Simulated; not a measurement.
## Structures of VPS3: which is lowest?

Plane-wave DFT with scalar-relativistic PAW potentials, cutoff 420 eV, Γ-centred meshes chosen by cell and gap, Gaussian smearing with energies taken to zero width. Every cell was relaxed (cell and atoms) in a run of its own, within the symmetry of its start. Functional: PBE.

Relaxed structures (starts from databases or built by putting these elements on another compound's sites):
A. P4mm, 5 atoms in the computed cell, a = 4.408 Å, c = 5.629 Å; sites (symmetry × multiplicity) V 4mm × 1, P 4mm × 1, S 2mm. × 2 + 4mm × 1; start: built
B. Pm-3m, 5 atoms in the computed cell, a = 4.566 Å; sites (symmetry × multiplicity) V m-3m × 1, P m-3m × 1, S 4/mm.m × 3; start: built

Question: Rank them by energy. Could pressure change the order?

Answer:
| structure | group | E − E(lowest) (meV/atom) | V (Å³/atom) | gap on mesh (eV) |
| --- | --- | --- | --- | --- |
| A | P4mm | 0.0 | 21.87 | 0.00 |
| B | Pm-3m | 447 | 19.04 | 0.00 |

A is lowest, 447 meV/atom under B. B is denser by 2.84 Å³/atom, so pressure favours it: ΔE/ΔV, with ΔE in eV and 1 eV/Å³ = 160.2 GPa, gives about 25 GPa for equal enthalpy if both cells were rigid; at such pressures compression changes ΔV much, so this is a scale only. Without a dispersion term the weakly bound lowest cell is too large, so ΔV and this pressure are artefacts in part: a slight pressure closes the gap between layers first. Other structures may lie lower than all of these, and vibrations aren't counted.

Moments started parallel, and an antiferromagnetic order may lie lower. Magnetic cells started from one order each; another order can shift an energy by tens of meV per atom.

Timing: of two timed runs behind this (PBE cell relaxation; inputs of 5 atoms), the shorter took 74 s of wall time and the longer 7.1 min, on one thread of Arm Neoverse V1. Launch command: `dft run input.yaml --threads 1 --pin off --max-ram 2560MiB --backend cpu --events-out ev --progress --plain --runs-dir out`. The hosts were shared, and the program was a development build.
